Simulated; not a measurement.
Consider a crystal of CaSb4 in space group P4/mmm (No. 123), with Ca on 1b; Sb on 4j. The guess for CaSb4 was made by a generator: Ca between sheets of the Te type, stage 1 (host Sb; sites filled 1 of 4). A sheet's type names the database crystal that the layer was cut from.

Method: DFT PBE+D3(BJ), scalar-relativistic, plane waves, PAW. Cutoff 420 eV, Γ-centred mesh, Gaussian smearing, no spin polarisation.

Formation energies are uncorrected and refer to the elements' standard structures at the same level.

**Question.** Which cell and coordinates does it relax to?

**Answer.**

Space group P4/mmm (No. 123). a = 6.718 Å, b = 6.718 Å, c = 3.294 Å, α = 90.00°, β = 90.00°, γ = 90.00°
| atom | site | symmetry | x | y | z |
| --- | --- | --- | --- | --- | --- |
| Ca | 1b | 4/mmm | 0.0000 | 0.0000 | 0.5000 |
| Sb | 4j | m.2m | 0.2847 | 0.7153 | 0.0000 |

Ca has 8 Sb at 3.17 Å and 2 Ca at 3.29 Å; Sb has 2 Sb at 2.89 Å, 2 Ca at 3.17 Å and 2 Sb at 3.29 Å. Another local minimum with the same sites may exist.

**Question.** And its energy and gap?

**Answer.** The formation energy is −0.24 eV/atom and the gap on the 6×6×12 mesh of the 5-atom cell is 0 eV (a metal). Whether it is stable depends on the other phases of the system, which aren't compared here.

The last run used Gaussian smearing of 0.10 eV. These runs have no spin–orbit coupling, which can matter for Sb. Symmetry constrained the relaxation, so the result can be a saddle point.

Wall-clock times with 5 atoms in the input, where recorded: PBE+D3(BJ) single point, 11 s; PBE+D3(BJ) cell relaxation (2 runs), 74 s to 2.1 min each. They ran on one thread of Arm Neoverse V1. Launch command: `dft run input.yaml --threads 1 --pin off --max-ram 2048MiB --backend cpu --events-out ev --progress --plain --runs-dir out`. The times give a sense of scale, and aren't a controlled comparison. The machines were shared, so the times are rough. The program was a development build.
